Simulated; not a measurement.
input.yaml

```yaml
crystal:
  lattice:
    - [3.6621579474, 0.0, 0.0]
    - [-1.8310789737, 3.1715218151, 0.0]
    - [0.0, 0.0, 5.8773424483]
  atoms:
    - { symbol: Tb, position: [0.3333333333, 0.6666666667, 0.25], spin: 5.839 }
    - { symbol: Tb, position: [0.6666666667, 0.3333333333, 0.75], spin: 5.839 }
hamiltonian:
  xc: blyp
  pseudopotentials:
    kind: paw
    paw:
      Tb: "pseudopotentials/Tb.paw"
basis:
  ecutwfc: 420
  fft_grid_basis: typed
kpoints:
  mp_grid: { grid: [13, 13, 7], shift: [0, 0, 0] }
magnetization:
  spin_polarized: true
scf:
  occupations: { method: fermi_dirac, width: 0.05 }
```

Terminal output

```
Warning: where this run starts from atoms, the 4f shell of Tb (site 0, from 0) starts with a moment of 5.55 μB, by Hund's first rule and in the place of the 5.84 μB that the deck gives it, the electrons of either spin spread evenly over its orbitals. The first iterations hold it so, then one of them chooses the order of the orbitals in the run's own bands; that SCF has its whole band count from the start. From atoms the spins of two such shells start parallel, and a state with them opposed can lie lower; the other sense is tried behind the close alone, where the run goes by scf.lower_state_search: standard or full and nothing bars that. To start from spheres of the given moment, with no order chosen, type scf.initial_density.shell_occupations: []
Warning: where this run starts from atoms, the 4f shell of Tb (site 1, from 0) starts with a moment of 5.55 μB, by Hund's first rule and in the place of the 5.84 μB that the deck gives it, the electrons of either spin spread evenly over its orbitals. The first iterations hold it so, then one of them chooses the order of the orbitals in the run's own bands; that SCF has its whole band count from the start. From atoms the spins of two such shells start parallel, and a state with them opposed can lie lower; the other sense is tried behind the close alone, where the run goes by scf.lower_state_search: standard or full and nothing bars that. To start from spheres of the given moment, with no order chosen, type scf.initial_density.shell_occupations: []
Engine: dft, aarch64-unknown-linux-gnu
Pseudopotentials: kind: paw
Pseudopotential: Tb, paw, valence charge 19, recommended cutoff 420 eV (normal) 
Functional definition: BLYP
  parameter beta = 0.0042
  parameter a = 0.04918
  parameter b = 0.132
  parameter c = 0.2533
  parameter d = 0.349
  exchange = b88_x(beta = beta)
  correlation = lyp_c(a = a, b = b, c = c, d = d)
Crystal: 2 atoms, lattice volume = 68.263 Å³
Basis set: ecut = 420 eV, 1327 PW (Γ), exchange–correlation on 50×50×80 points (8 copies of the dense FFT grid, shifted against one another)
Bands: 30, of which v1, the nominal top of the filled ones, is band 19 counted from 1 (18 counted from 0)
Symmetry: 24 space group operations
Space group: P63/mmc (ITA 194), of the structure as read, at distance tolerance 4.1e-5 Å
Magnetic group: BNS 194.263 (UNI 1493), of the structure as read, at distance tolerance 4.1e-5 Å
k-points: 84 of 1183
Non-local potential: Tb, projectors of the file, l = 0: 3, l = 1: 2, l = 2: 2, l = 3: 3
PAW form: soft (Blöchl's): semilocal exchange-correlation on the pseudo side does not see the compensation charge
PAW frozen core: Tb, regenerated for the run's functional, and the local potential with it (the file was generated under x = pbe(κ = 0.804, μ = 0.2195149727645171), c = pbe(β = 0.06672455060314922))
PAW one-centre angular grid: Tb, 590 points (default); XC on 64 Gauss nodes
Initial density: superposition of atomic densities (chi_scale 0.1, normalization cell)
Initial wavefunctions: pseudopotential atomic-orbital guess
Functional: x = b88, c = lyp
SCF iter   1: F=—  HF=-19932.148206 eV  |F-HF|=—  |Δ(HF+E_count)|=         —  Δρ=2.83e-2 (↑4.41e-3 ↓2.83e-2)  dr2=4.12e-1  dr2_m=1.42e-1  M=11.430 μB ∫|m|=11.432 μB  β_m=0.30  ethr=3.10e-3  ⟨swp⟩=5.3  Hψ=18631  notcnv=0  defer=32
spin=Collinear: Kerker preconditioning applied to the charge; magnetization (m = ρ↑ − ρ↓) channel mixes plain (no charge-response kernel on spin).
...
SCF iter  11: F=—  HF=-19930.563488 eV  |F-HF|=—  |Δ(HF+E_count)|=   9.70e-4  Δρ=6.29e-4 (↑7.58e-5 ↓6.29e-4)  dr2=2.17e-4  dr2_m=6.23e-5  M=11.760 μB ∫|m|=11.762 μB  β_m=0.91  ethr=3.35e-6  ⟨swp⟩=2.0  Hψ=9480  notcnv=0  defer=23
SCF iter  12: F=—  HF=-19930.563949 eV  |F-HF|=—  |Δ(HF+E_count)|=   4.61e-4  Δρ=1.89e-4 (↑1.89e-4 ↓1.03e-4)  dr2=1.47e-5  dr2_m=7.98e-6  M=11.777 μB ∫|m|=11.778 μB  β_m=0.95  ethr=5.70e-7  ⟨swp⟩=2.1  Hψ=9345  notcnv=0  defer=23
SCF iter  13: F=—  HF=-19930.563951 eV  |F-HF|=—  |Δ(HF+E_count)|=   2.55e-6  Δρ=3.69e-5 (↑3.69e-5 ↓3.55e-5)  dr2=1.14e-6  dr2_m=4.24e-7  M=11.781 μB ∫|m|=11.782 μB  β_m=0.98  ethr=3.88e-8  ⟨swp⟩=2.1  Hψ=7335  notcnv=0  defer=23
SCF iter  14: F=—  HF=-19931.206172 eV  |F-HF|=—  |Δ(HF+E_count)|=         —  Δρ=1.27e-2 (↑5.53e-4 ↓1.27e-2)  dr2=1.43e-2  dr2_m=2.52e-2  M=11.850 μB ∫|m|=11.850 μB  β_m=1.00  ethr=2.99e-9  ⟨swp⟩=2.1  Hψ=8285  notcnv=0  defer=23
Mixer restart at iter 14: flushing history
SCF iter  15: F=—  HF=-19930.494456 eV  |F-HF|=—  |Δ(HF+E_count)|=   7.12e-1  Δρ=1.55e-3 (↑7.05e-4 ↓1.55e-3)  dr2=1.17e-3  dr2_m=2.36e-4  M=11.891 μB ∫|m|=11.891 μB  β_m=0.98  ethr=1.32e-4  ⟨swp⟩=3.0  Hψ=10085  notcnv=0  defer=23
SCF iter  16: F=—  HF=-19930.496405 eV  |F-HF|=—  |Δ(HF+E_count)|=   1.95e-3  Δρ=9.57e-4 (↑9.57e-4 ↓9.01e-4)  dr2=1.38e-3  dr2_m=5.59e-5  M=11.922 μB ∫|m|=11.922 μB  β_m=0.98  ethr=3.07e-6  ⟨swp⟩=2.9  Hψ=12325  notcnv=0  defer=23
SCF iter  17: F=—  HF=-19930.496069 eV  |F-HF|=—  |Δ(HF+E_count)|=         —  Δρ=5.15e-4 (↑5.15e-4 ↓5.03e-4)  dr2=4.44e-4  dr2_m=2.55e-5  M=11.931 μB ∫|m|=11.931 μB  ethr=3.07e-6  ⟨swp⟩=2.9  Hψ=10970  notcnv=0  defer=25
Mixer restart at iter 17: flushing history
SCF iter  18: F=—  HF=-19930.563954 eV  |F-HF|=—  |Δ(HF+E_count)|=         —  Δρ=3.21e-5 (↑1.20e-5 ↓3.21e-5)  dr2=6.56e-7  dr2_m=2.06e-7  M=11.782 μB ∫|m|=11.784 μB  β_m=0.98  ethr=2.99e-9  ⟨swp⟩=7.7  Hψ=20103  notcnv=0  defer=23
SCF iter  19: F=—  HF=-19930.563954 eV  |F-HF|=—  |Δ(HF+E_count)|=   7.52e-7  Δρ=1.40e-5 (↑1.16e-5 ↓1.40e-5)  dr2=9.54e-8  dr2_m=6.03e-8  M=11.783 μB ∫|m|=11.784 μB  β_m=0.99  ethr=1.73e-9  ⟨swp⟩=2.1  Hψ=9405  notcnv=0  defer=23
SCF iter  20: F=—  HF=-19930.563955 eV  |F-HF|=—  |Δ(HF+E_count)|=   2.05e-7  Δρ=1.87e-5 (↑1.19e-5 ↓1.87e-5)  dr2=4.77e-7  dr2_m=2.26e-8  M=11.783 μB ∫|m|=11.785 μB  β_m=0.84  ethr=2.51e-10  ⟨swp⟩=3.1  Hψ=10148  notcnv=0  defer=23
SCF iter  21: F=—  HF=-19930.563954 eV  |F-HF|=—  |Δ(HF+E_count)|=   3.10e-8  Δρ=3.44e-6 (↑3.44e-6 ↓2.37e-6)  dr2=4.03e-9  dr2_m=3.79e-9  M=11.784 μB ∫|m|=11.785 μB  β_m=0.87  ethr=2.51e-10  ⟨swp⟩=3.6  Hψ=11383  notcnv=0  defer=23
SCF iter  22: F=—  HF=-19930.563954 eV  |F-HF|=—  |Δ(HF+E_count)|=   1.39e-8  Δρ=1.01e-6 (↑1.01e-6 ↓9.41e-7)  dr2=1.65e-10  dr2_m=5.30e-10  M=11.784 μB ∫|m|=11.785 μB  β_m=0.94  ethr=1.06e-11  ⟨swp⟩=2.0  Hψ=8487  notcnv=0  defer=23
SCF iter  23: F=-19930.563954 eV  HF=-19930.563954 eV  |F-HF|=3.49e-8  |Δ(HF+E_count)|=   5.41e-9  Δρ=8.41e-6 (↑1.24e-6 ↓8.41e-6)  dr2=3.57e-8  dr2_m=1.17e-8  M=11.784 μB ∫|m|=11.785 μB  ethr=1.00e-12  ⟨swp⟩=1.4  Hψ=14978  notcnv=0
SCF 1 converged in 23 iterations: F = -19930.563954 eV  dr2 = 3.57e-8
SCF converged after 23 iterations
Magnetization: 11.7841 μB (24.8921 up, 13.1079 down)
Absolute magnetization: 11.7854 μB (∫|ρ↑−ρ↓|, with the PAW one-centre terms)
Spin contamination: 0.1335 ħ² per cell (⟨S²⟩ above its minimum at these occupations)
Per-site moments (μB) at R_I (Å): [(5.834964667662521, 1.4933557140553284), (5.834964667662521, 1.4933557140553284)]
Free energy (F): -19930.563954 eV
Harris-Foulkes:  -19930.563954 eV  (|F-HF|=3.49e-8)
Internal energy: -19930.461455 eV  (E = F + TS)
E sigma→0 (E₀):  -19930.512704 eV
Entropy (-TS):   -0.102500 eV (-51.250 meV/atom)
Fermi energy:    11.964629 eV
--- Per-component energies (eV) ---
  E_band       = -47.225259
  E_kinetic    = 700.401672
  E_local      = -5848.744122  (includes V_loc(G=0)·N_el)
  E_nonlocal   = 1335.839399
  E_hartree    = 2365.938489
  E_xc         = -369.409502
  E_vxc        = -398.164832  (∫ρ·V_xc dr)
  E_paw        = -13486.580189  (= ΣΔE_a)
  E_vpaw       = -568.452429  (= ΣTr[D̂ρ^β])
  E_aug_tail   = -0.000009  (compensation charges beyond the density's cutoff)
  E_ewald      = -4628.156735
  E_core_change = 0.249543  (= ΣΔE_core)
  E_smearing   = -0.102500  (= −TS)
  E_closure    = -0.000000  (closes the sum)
  Σ components = -19930.563954   (vs F -19930.563954, Δ=0.00e0)
```

With an open f shell the SCF can settle in more than one state.

Time and hardware: the run behind this (2 atoms in its input) took 61 s on 4 threads (processor not recorded). The program was a development build.
